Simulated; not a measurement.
Method: DFT PBE, scalar-relativistic, plane waves, PAW, and for the lanthanide a 4f-in-core norm-conserving potential. Settings: cutoff 690 eV, Γ-centred meshes spaced at most about 0.3 Å⁻¹, and about 0.25 Å⁻¹ or finer for metals (2π included), Gaussian smearing. No spin polarisation in the final relaxations.

These are static total energies at zero pressure. All come from trial cells, and lower structures may exist.

Question: Order these relaxed structures of HoGe₄Bi by energy, lowest first, with the energy over the lowest of them.
A.

```xyz
6
Lattice="0.0000 4.0250 4.0250 4.0250 0.0000 4.0250 4.0250 4.0250 0.0000" Properties=species:S:1:pos:R:3 pbc="T T T"
Ho    6.0375    6.0375    6.0375
Ge    5.0331    3.0169    5.0331
Ge    3.0169    3.0169    3.0169
Ge    3.0169    5.0331    5.0331
Ge    5.0331    5.0331    3.0169
Bi    0.0000    0.0000    0.0000
```

B.

```xyz
6
Lattice="2.4841 -5.1876 0.0000 2.4841 5.1876 0.0000 0.0000 0.0000 5.1422" Properties=species:S:1:pos:R:3 pbc="T T T"
Ho    0.0000    0.0000    0.0000
Ge    2.4841   -2.1027    0.0000
Ge    2.4841    3.2650    2.5711
Ge    2.4841   -3.2650    2.5711
Ge    2.4841    2.1027    0.0000
Bi    2.4841    0.0000    2.5711
```

C.

```xyz
6
Lattice="4.9870 0.0000 0.0000 -2.4935 4.3188 0.0000 0.0000 0.0000 6.1817" Properties=species:S:1:pos:R:3 pbc="T T T"
Ho    0.0000    0.0000    0.0000
Ge    0.0000    2.8792    4.6589
Ge    0.0000    2.8792    1.5228
Ge    2.4935    1.4396    4.6589
Ge    2.4935    1.4396    1.5228
Bi    0.0000    0.0000    3.0908
```

Answer: B (0 meV/atom), A (14 meV/atom), C (51 meV/atom). Forms: B Cmmm; A F-43m; C P6/mmm. Counting Ge atoms around Bi and Ho (those within 1.25 times the shortest such distance or 1.15 times the sum of covalent radii, 1.27 where that leaves under three; the shortest distance is added where it exceeds 1.18 times the sum of covalent radii): B has Ho 10, Bi 10; A has Ho 12, Bi 12 from 3.3 Å; C has Ho 12, Bi 12 from 3.3 Å.

The k mesh leaves some 4 meV/atom of noise in the energy of each metallic cell. These runs have no spin–orbit coupling, which can matter for Bi. Cells relaxed within their symmetry can be saddle points. Some candidate types were left out of the draw beforehand, so a known form may be missing.

The lanthanide is trivalent by construction, without f bands, f moments or other valences.

Cost: 3 of the runs behind this (PBE cell relaxation; inputs of 6 atoms) took 5.3 to 24 min of wall time each, on one thread of Intel Xeon at 2.5 GHz (Skylake/Cascade Lake). Launch command: `dft run input.yaml --threads 1 --pin off --max-ram 2560MiB --backend cpu --events-out ev --progress --plain --runs-dir out`. The hosts were shared with other jobs. The program was a development build.
